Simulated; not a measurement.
input.yaml

```yaml
crystal:
  lattice:
    - [0.0, 1.7380692641, 1.7380692641]
    - [1.7380692641, 0.0, 1.7380692641]
    - [1.7380692641, 1.7380692641, 0.0]
  atoms:
    - { symbol: Ni, position: [0.0, 0.0, 0.0], spin: 0.807 }
hamiltonian:
  xc: r2scan
  pseudopotentials:
    kind: paw
    paw:
      Ni: "pseudopotentials/Ni.paw"
basis:
  ecutwfc: 600
  fft_grid_basis: typed
kpoints:
  mp_grid: { grid: [15, 15, 15], shift: [0, 0, 0] }
magnetization:
  spin_polarized: true
scf:
  occupations: { method: fermi_dirac, width: 0.05 }
  lower_state_search: "off"
output:
  stress: true
  write_density: true
  write_potential: true
  elf: true
  volumetric_format: npy
```

Terminal output

```
Engine: dft, x86_64-unknown-linux-gnu
Pseudopotentials: kind: paw
Pseudopotential: Ni, paw, valence charge 18, recommended cutoff 500 eV (meta_gga) 
Functional definition: r2SCAN
  parameter k0 = 0.174
  parameter k1 = 0.065
  parameter a1 = 4.9479
  exchange = r2scan_x(k0 = k0, k1 = k1, a1 = a1)
  correlation = r2scan_c
Crystal: 1 atoms, lattice volume = 10.501 Å³
Basis set: ecut = 600 eV, 339 PW (Γ), exchange–correlation on 80×80×80 points (64 copies of the dense FFT grid, shifted against one another)
Bands: 14, of which v1, the nominal top of the filled ones, is band 9 counted from 1 (8 counted from 0)
Symmetry: 48 space group operations
Space group: Fm-3m (ITA 225), of the structure as read, at distance tolerance 2.2e-5 Å
Magnetic group: BNS 225.116 (UNI 1618), of the structure as read, at distance tolerance 2.2e-5 Å
k-points: 120 of 3375
Non-local potential: Ni, projectors of the file, l = 0: 3, l = 1: 2, l = 2: 3, l = 3: 1
PAW form: soft (Blöchl's): semilocal exchange-correlation on the pseudo side does not see the compensation charge
PAW frozen core: Ni, regenerated for the run's functional (the file was generated under x = pbe(κ = 0.804, μ = 0.2195149727645171), c = pbe(β = 0.06672455060314922))
PAW one-centre angular grid: Ni, 590 points (default); XC on 160 Gauss nodes
Initial density: superposition of atomic densities (chi_scale 0.1, normalization cell)
Starting moments: Σ|m| = 0.807 μB on 1 of 1 site
Initial wavefunctions: pseudopotential atomic-orbital guess
Functional: x = r2scan, c = r2scan; τ floored in thin density (d = 2e-4 eV/Å³)
iter 1 solved again at ethr=4.36e-4 eV; its pass at ethr=3.10e-3 eV (dr2=7.85e-2 eV) is discarded
SCF iter   1: F=-5845.242478 eV  HF=-5845.138945 eV  |F-HF|=1.04e-1  |Δ(HF+E_count)|=         —  Δρ=2.81e-2 (↑2.81e-2 ↓1.89e-2)  dr2=7.77e-2  dr2_τ=7.54e-3  dr2_m=1.28e-2  M=0.686 μB ∫|m|=0.726 μB  β_m=0.30  ethr=4.36e-4  ⟨swp⟩=1.0  Hψ=24800  notcnv=0
SCF iter   2: F=-5845.276618 eV  HF=-5845.233733 eV  |F-HF|=4.29e-2  |Δ(HF+E_count)|=   9.48e-2  Δρ=1.43e-2 (↑1.38e-2 ↓1.43e-2)  dr2=6.73e-3  dr2_τ=3.45e-4  dr2_m=1.11e-2  M=0.689 μB ∫|m|=0.747 μB  β_m=0.30  ethr=4.32e-4  ⟨swp⟩=3.2  Hψ=7755  notcnv=0  κ⁻¹=1.0e0(r=1)
SCF iter   3: F=-5845.283373 eV  HF=-5845.257921 eV  |F-HF|=2.55e-2  |Δ(HF+E_count)|=   2.42e-2  Δρ=1.30e-2 (↑1.30e-2 ↓1.15e-2)  dr2=6.86e-3  dr2_τ=1.26e-4  dr2_m=8.84e-3  M=0.686 μB ∫|m|=0.761 μB  β_m=1.00  ethr=3.74e-5  ⟨swp⟩=2.3  Hψ=7598  notcnv=0  κ⁻¹=6.3e-3(r=2)
SCF iter   4: F=-5845.291150 eV  HF=-5845.276813 eV  |F-HF|=1.43e-2  |Δ(HF+E_count)|=   1.89e-2  Δρ=7.39e-3 (↑3.22e-3 ↓7.39e-3)  dr2=7.17e-4  dr2_τ=2.64e-5  dr2_m=2.69e-3  M=0.684 μB ∫|m|=0.801 μB  β_m=1.00  ethr=3.74e-5  ⟨swp⟩=2.6  Hψ=8206  notcnv=0  κ⁻¹=6.0e-4(r=3)
...
SCF iter  13: F=-5845.297477 eV  HF=-5845.297410 eV  |F-HF|=6.69e-5  |Δ(HF+E_count)|=   1.27e-5  Δρ=1.13e-4 (↑1.13e-4 ↓4.67e-5)  dr2=5.43e-7  dr2_τ=5.13e-9  dr2_m=5.17e-7  M=0.712 μB ∫|m|=0.876 μB  β_m=1.20  ethr=3.67e-9  ⟨swp⟩=2.0  Hψ=5660  notcnv=0  defer=24  κ⁻¹=3.3e-3(r=4)
SCF iter  14: F=-5845.297487 eV  HF=-5845.297471 eV  |F-HF|=1.64e-5  |Δ(HF+E_count)|=   6.03e-5  Δρ=4.44e-5 (↑4.44e-5 ↓3.24e-5)  dr2=3.13e-7  dr2_τ=2.93e-9  dr2_m=7.51e-9  M=0.710 μB ∫|m|=0.874 μB  β_m=1.20  ethr=3.02e-9  ⟨swp⟩=2.2  Hψ=5723  notcnv=0  defer=24  κ⁻¹=5.6e-4(r=5)
SCF iter  15: F=-5845.297490 eV  HF=-5845.297487 eV  |F-HF|=2.88e-6  |Δ(HF+E_count)|=   1.59e-5  Δρ=3.00e-5 (↑1.48e-5 ↓3.00e-5)  dr2=2.43e-8  dr2_τ=1.60e-10  dr2_m=4.24e-8  M=0.710 μB ∫|m|=0.874 μB  β_m=1.20  ethr=5.56e-10  ⟨swp⟩=8.8  Hψ=24479  notcnv=0  κ⁻¹=1.9e-5(r=6)
SCF iter  16: F=-5845.297490 eV  HF=-5845.297488 eV  |F-HF|=1.67e-6  |Δ(HF+E_count)|=   1.58e-6  Δρ=1.41e-5 (↑1.17e-5 ↓1.41e-5)  dr2=1.29e-9  dr2_τ=4.96e-11  dr2_m=1.57e-8  M=0.710 μB ∫|m|=0.873 μB  β_m=1.20  ethr=1.35e-10  ⟨swp⟩=10.9  Hψ=26007  notcnv=0  κ⁻¹=1.5e-5(r=7)
SCF iter  17: F=-5845.297490 eV  HF=-5845.297489 eV  |F-HF|=9.48e-7  |Δ(HF+E_count)|=   8.07e-7  Δρ=1.10e-5 (↑9.47e-6 ↓1.10e-5)  dr2=3.25e-10  dr2_τ=3.18e-11  dr2_m=9.90e-9  M=0.710 μB ∫|m|=0.873 μB  β_m=1.20  ethr=7.18e-12  ⟨swp⟩=9.0  Hψ=21469  notcnv=0  κ⁻¹=1.9e-6(r=8)
SCF iter  18: F=-5845.297490 eV  HF=-5845.297490 eV  |F-HF|=2.27e-7  |Δ(HF+E_count)|=   8.20e-7  Δρ=6.77e-6 (↑5.20e-6 ↓6.77e-6)  dr2=2.86e-10  dr2_τ=7.98e-12  dr2_m=3.41e-9  M=0.710 μB ∫|m|=0.874 μB  β_m=1.20  ethr=1.81e-12  ⟨swp⟩=9.0  Hψ=21553  notcnv=0  κ⁻¹=2.3e-7(r=8)
SCF iter  19: F=-5845.297490 eV  HF=-5845.297490 eV  |F-HF|=3.81e-8  |Δ(HF+E_count)|=   2.16e-7  Δρ=3.28e-6 (↑1.99e-6 ↓3.28e-6)  dr2=1.98e-10  dr2_τ=1.57e-12  dr2_m=6.53e-10  M=0.710 μB ∫|m|=0.874 μB  ethr=1.59e-12  ⟨swp⟩=7.9  Hψ=17987  notcnv=0
SCF 1 converged in 19 iterations: F = -5845.297490 eV  dr2 = 1.98e-10
this state was not tested for a lower state beside it, because the mixer in use, unlike msr1, does not test its closes by its own steps (another_mixer; see scf.mixing.algorithm and scf.lower_state_search)
SCF converged after 19 iterations
Magnetization: 0.7103 μB (9.3552 up, 8.6448 down)
Absolute magnetization: 0.8748 μB (∫|ρ↑−ρ↓|, with the PAW one-centre terms)
Spin contamination: 0.0187 ħ² per cell (⟨S²⟩ above its minimum at these occupations)
Per-site moments (μB) at R_I (Å): [(0.7756885743287386, 1.0139254643240434)]
Free energy (F): -5845.297490 eV
Harris-Foulkes:  -5845.297490 eV  (|F-HF|=3.81e-8)
Internal energy: -5845.288063 eV  (E = F + TS)
E sigma→0 (E₀):  -5845.292777 eV
Entropy (-TS):   -0.009427 eV (-9.427 meV/atom)
Fermi energy:    18.927635 eV
--- Per-component energies (eV) ---
  E_band       = -297.249620
  E_kinetic    = 282.270568
  E_local      = -3384.600587  (includes V_loc(G=0)·N_el)
  E_nonlocal   = 640.425115
  E_hartree    = 1416.823554
  E_xc         = -78.970198
  E_vxc        = -117.255053  (∫ρ·V_xc dr)
  E_paw        = -1644.159593  (= ΣΔE_a)
  E_vpaw       = -560.437557  (= ΣTr[D̂ρ^β])
  E_aug_tail   = 0.000104  (compensation charges beyond the density's cutoff)
  E_vtau       = 8.699706  (kinetic-family band-sum trace: ∫τ·v_τ [+ j·A + Jᵃ·Aᵃ] dr)
  E_ewald      = -3076.776958
  E_core_change = -0.300069  (= ΣΔE_core)
  E_smearing   = -0.009427  (= −TS)
  E_closure    = 0.000000  (closes the sum)
  Σ components = -5845.297490   (vs F -5845.297490, Δ=0.00e0)
--- Stress (GPa, compression-positive) ---
        0.027600       0.000000      -0.000000
       -0.000000       0.027600      -0.000000
        0.000000      -0.000000       0.027600
  P = ⅓ Tr σ = 0.0276 GPa (0.276 kbar)
--- Band table (eV; the first three rows and the last of 240) ---
  k-point 0 ↑: bands = ["-88.8838", "-47.6407", "-47.6407", "-47.6407", "9.1430", "15.8709", "15.8709", "15.8709", "17.2328", "17.2328", "43.4923", "47.9628", "47.9628", "47.9628"]
  k-point 1 ↑: bands = ["-88.8820", "-47.6517", "-47.6423", "-47.6423", "9.3283", "15.8239", "15.9122", "15.9122", "17.2152", "17.2152", "42.8888", "45.8541", "47.4824", "47.4824"]
  k-point 2 ↑: bands = ["-88.8772", "-47.6828", "-47.6467", "-47.6467", "9.8713", "15.7036", "16.0150", "16.0150", "17.1827", "17.1827", "40.1984", "44.6515", "46.6908", "46.6908"]
  k-point 119 ↓: bands = ["-87.5204", "-46.5336", "-46.5214", "-46.4481", "15.0037", "16.0261", "16.3860", "17.8890", "19.4626", "26.6995", "26.9269", "29.7876", "31.5446", "49.1547"]
```

Launched by

```sh
dft run input.yaml --threads 2 --pin off --max-ram 5120MiB --backend cpu --events-out ev --progress --plain --runs-dir out
```

On 2 threads of Intel(R) Xeon(R) Platinum 8488C (Sapphire Rapids) (shared host) this took about 6.1 s of wall time and 12 s of CPU time, with 0.39 GiB at the peak.
